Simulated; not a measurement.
**ZrTiO4: the band gap up the ladder of functionals**

One table from this session's results is given with a row withheld; the runs are named, their logs left out.

Code: an electronic-structure code. PAW datasets, plane waves. No spin polarisation. The prototype was imposed, so other structures may be more stable.

**The structure to begin with**

The cell was relaxed beforehand with r2SCAN.

It is monoclinic, P2_1/m (No. 11); a = 5.308 Å, b = 3.419 Å, c = 7.367 Å, β = 102.7° in the conventional setting, 10.87 Å³ an atom. Near Zr stand 7 O at 2.04–2.33 Å; near O stand 1 Ti at 1.93 Å and 3 Zr at 2.18–2.33 Å; near O stand 2 Zr at 2.04 Å and 1 Ti at 2.05 Å; near Ti stand 5 O at 1.93–2.05 Å; near O stand 1 Ti at 1.94 Å and 1 Zr at 2.04 Å.

Structure file:

Space group P2_1/m (No. 11). a = 5.308 Å, b = 3.419 Å, c = 7.367 Å, α = 90.00°, β = 102.66°, γ = 90.00°
```
atom  site  symmetry       x       y       z
  Zr    2e         m  0.2519  0.7500  0.8328
   O    2e         m  0.4412  0.7500  0.1267
   O    2e         m  0.0565  0.2500  0.8636
  Ti    2e         m  0.2789  0.7500  0.3365
   O    2e         m  0.4090  0.7500  0.6043
   O    2e         m  0.1153  0.2500  0.3620
```

The first run:

File input.yaml:

```yaml
crystal:
  lattice:
    - [5.2752167814, 0.0, 0.5899627074]
    - [0.0, 3.4186563925, 0.0]
    - [0.805219849, 0.0, 7.3229169499]
  atoms:
    - { symbol: Zr, position: [0.2519015825, 0.25, 0.1672039057] }
    - { symbol: Zr, position: [0.7480984175, 0.75, 0.8327960943] }
    - { symbol: O, position: [0.4412288831, 0.25, 0.87331756] }
    - { symbol: O, position: [0.5587711169, 0.75, 0.12668244] }
    - { symbol: O, position: [0.0564751583, 0.75, 0.1364343477] }
    - { symbol: O, position: [0.9435248417, 0.25, 0.8635656523] }
    - { symbol: Ti, position: [0.2789215704, 0.25, 0.6635072834] }
    - { symbol: Ti, position: [0.7210784296, 0.75, 0.3364927166] }
    - { symbol: O, position: [0.4089857107, 0.25, 0.3957427958] }
    - { symbol: O, position: [0.5910142893, 0.75, 0.6042572042] }
    - { symbol: O, position: [0.1152993255, 0.75, 0.6379938513] }
    - { symbol: O, position: [0.8847006745, 0.25, 0.3620061487] }
kpoints:
  mp_grid: { grid: [6, 8, 4] }
  band_path:
    path:
      - [0.0, 0.0, 0.0]
      - [1.046908798256e-34, -0.5, 7.927125754791e-19]
      - [-6.527163801139e-18, -0.5, -0.5]
      - [-6.527163801139e-18, 1.809180332199e-19, -0.5]
      - [0.0, 0.0, 0.0]
      - [-0.5, 5.544568911164e-19, -0.5]
      - [-0.5, -0.5, -0.5]
      - [1.046908798256e-34, -0.5, 7.927125754791e-19]
      - [-0.5, -0.5, -1.299269335611e-17]
      - [-0.5, 3.735388578965e-19, -1.299269335611e-17]
      - [0.0, 0.0, 0.0]
    npoints: 10
hamiltonian:
  xc: pbe
scf:
  occupations: { method: fermi_dirac, width: 0.02 }
  n_extra_bands: 7
output:
  forces: true
  stress: true
  eigenvalues: true
```

Steps of the session up to this table: PBE band path; Single point with r2SCAN; HSE06 at the same geometry; PBE+SOC; PBE0.

One of the session's tables, all rows but one given; the rest of the session is left out.

| level | gap (eV) |
| --- | --- |
| PBE | 2.89 |
| r2SCAN | 3.28 |
| HSE06 | ? |
| PBE+SOC | 2.89 |
| PBE0 | 5.30 |

Estimate the missing values for HSE06.

As computed: gap (eV): 4.54. In the column «gap (eV)» it lies between r2SCAN (3.28) and PBE0 (5.30).

Meshes: PBE 6×8×4, r2SCAN 6×8×4, HSE06 4×4×2, PBE+SOC 6×8×4, PBE0 4×4×2

In words: PBE+SOC gives the least gap, 2.89 eV, and PBE0 the largest, 5.30 eV. PBE reaches 64 % of the HSE06 value, and r2SCAN 72 %. PBE0 lies 0.76 eV above HSE06, which differs from it by screening the long-range exchange.

Caveats from the session: Warnings in the runs' records: stress scf threshold loose, stress exchange threshold loose.

Cost: 5 timed runs behind this (inputs of 12 atoms) took 28 s to 2.4 min of wall time each (median 90 s), on one NVIDIA H100 GPU, with 2 threads of AMD EPYC 7R13 (Zen 3). Among them: PBE band structure, 28 s; r2SCAN single point, 34 s; HSE06 single point, 2.2 min; PBE0 single point, 2.4 min. Each time covers all that its run computed. The hosts were shared, and the program was a development build.
